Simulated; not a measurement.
The calculation used DFT PBE, scalar-relativistic, plane waves, PAW. Settings: cutoff 420 eV, Γ-centred meshes spaced at most about 0.3 Å⁻¹, and about 0.25 Å⁻¹ or finer for metals (2π included), Gaussian smearing. No spin polarisation.

All energies are static (0 K, no zero-point motion).

Problem. Which of these relaxed structures of Na4IN is the lowest in energy?
A.

```
CELL_PARAMETERS angstrom
4.72452 -4.72918 0.00000
4.72452 4.72918 0.00000
0.00000 0.00000 4.05123
ATOMIC_POSITIONS crystal
Na 0.75737 0.24263 0.50000
Na 0.24263 0.75737 0.50000
Na 0.84979 0.84979 0.00000
Na 0.15021 0.15021 0.00000
I 0.50000 0.50000 0.00000
N 0.00000 0.00000 0.50000
```

B.

```
CELL_PARAMETERS angstrom
4.62537 0.00000 0.00000
0.00000 4.62537 0.00000
0.00000 0.00000 8.08353
ATOMIC_POSITIONS crystal
Na 0.50000 0.00000 0.00000
Na 0.00000 0.50000 0.00000
Na 0.00000 0.00000 0.28700
Na 0.00000 0.00000 0.71300
I 0.50000 0.50000 0.50000
N 0.00000 0.00000 0.00000
```

C.

```
CELL_PARAMETERS angstrom
-2.39426 2.39426 8.62034
2.39426 -2.39426 8.62034
2.39426 2.39426 -8.62034
ATOMIC_POSITIONS crystal
Na 0.61479 0.11479 0.50000
Na 0.24495 0.24495 0.00000
Na 0.88521 0.38521 0.50000
Na 0.75505 0.75505 0.00000
I 0.00000 0.00000 0.00000
N 0.75000 0.25000 0.50000
```

Solution. C. The next of these, B, lies 16 meV/atom higher. Forms: C I-4m2; B P4/mmm; A Cmmm. Counting I or N atoms around Na (for each partner element, those within 1.25 times its shortest distance or 1.15 times the sum of covalent radii, where it is the nearest in units of that sum or under 1.3; a plus sign parts groups by distance over the sum of covalent radii; a slash parts the counts of unlike sites): C has Na 2/3; B has Na 2/1+4; A has Na 3. All come from invented guesses. The lowest form computed isn't among them: it has space group R-3m (No. 166), 25.0 Å³/atom and lies 6 meV/atom below the best shown.

The k mesh leaves some 4 meV/atom of noise in the energy of each metallic cell. These runs have no spin–orbit coupling, which can matter for I. Cells relaxed within their symmetry can be saddle points. Some structure types and database cells were kept out of the candidates from the start, so a known form may be missing.
